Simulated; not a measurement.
# fluorite-structured ThS2

Level of theory: DFT, r²SCAN, scalar-relativistic, no spin polarisation; plane waves to 500 eV with PAW datasets, Γ-centred 6×6×6 mesh, 0.05 eV Gaussian smearing. The datasets are the program's generated set soft_2.

```
CELL_PARAMETERS angstrom
0.00000 3.33843 3.33843
3.33843 0.00000 3.33843
3.33843 3.33843 0.00000
ATOMIC_POSITIONS crystal
Th 0.00000 0.00000 0.00000
S 0.25000 0.25000 0.25000
S 0.75000 0.75000 0.75000
```

This is a trial structure; measured cells of the compound in the Crystallography Open Database are in space group Pnma.

The cell is relaxed to zero pressure at this level.

Elastic constants come from the stress of slightly strained cells with relaxed atoms, in GPa, Voigt order xx, yy, zz, yz, xz, xy in the Cartesian frame of the vectors above.

```
182.7  50.3  50.3   0.0   0.0   0.0
 50.3 182.7  50.3   0.0   0.0   0.0
 50.3  50.3 182.7   0.0   0.0   0.0
  0.0   0.0   0.0  19.7   0.0   0.0
  0.0   0.0   0.0   0.0  19.7   0.0
  0.0   0.0   0.0   0.0   0.0  19.7
```

**Question.** Work out the Voigt, Reuss and Hill moduli.

**Answer.** Voigt: K = (C11 + C22 + C33 + 2(C12 + C13 + C23))/9 = 94 GPa, G = (C11 + C22 + C33 − C12 − C13 − C23 + 3(C44 + C55 + C66))/15 = 38 GPa. Reuss, from the compliances S = C⁻¹: K = 94 GPa, G = 27 GPa. Hill means: K = 94 GPa, G = 33 GPa.

**Question.** And Young's modulus, Poisson's ratio, Pugh's ratio and the anisotropy?

**Answer.** E = 9KG/(3K + G) = 88 GPa, ν = (3K − 2G)/(6K + 2G) = 0.34, K/G = 2.87 (over the 1.75 that Pugh's rule, made for metals, takes as the line between brittle and ductile), universal anisotropy index 5G_V/G_R + K_V/K_R − 6 = 2.0. The eigenvalues of C are 19.7, 19.7, 19.7, 132, 132, 283 GPa, all positive.

**Question.** What sound velocities and Debye temperature follow for a polycrystal?

**Answer.** With a density of 6.609 g/cm³ (mean mass 98.7 u, 24.80 Å³/atom), K = 94.4 and G = 32.8 GPa from the unrounded constants, v_l = √((K + 4G/3)/ρ) = 4570 m/s and v_t = √(G/ρ) = 2230 m/s. The mean [(1/v_l³ + 2/v_t³)/3]^(−1/3) is 2500 m/s, and θ_D = (ħ/k_B)(6π²/V)^(1/3) v_m ≈ 260 K, with V the volume an atom. This is the low-temperature, elastic estimate.

For a cubic crystal three numbers say it all: C11 = 182.7, C12 = 50.3, C44 = 19.7 GPa. K = (C11 + 2C12)/3 = 94.4 GPa. The two shear moduli are C44 and C′ = (C11 − C12)/2 = 66.2 GPa, so Zener's ratio C44/C′ is 0.30: the crystal is stiffest along ⟨100⟩ and softest along ⟨111⟩. The Cauchy pressure C12 − C44 is 31 GPa; pair forces would make it zero if every atom sat on a centre of inversion, which isn't so here, so internal relaxation also enters.

The equation of state, an independent route, gives B0 = 94 GPa, against 94 GPa here.

It took about 2.6 core-minutes on a shared host.

 Spin–orbit coupling, which matters for such heavy elements, is left out.
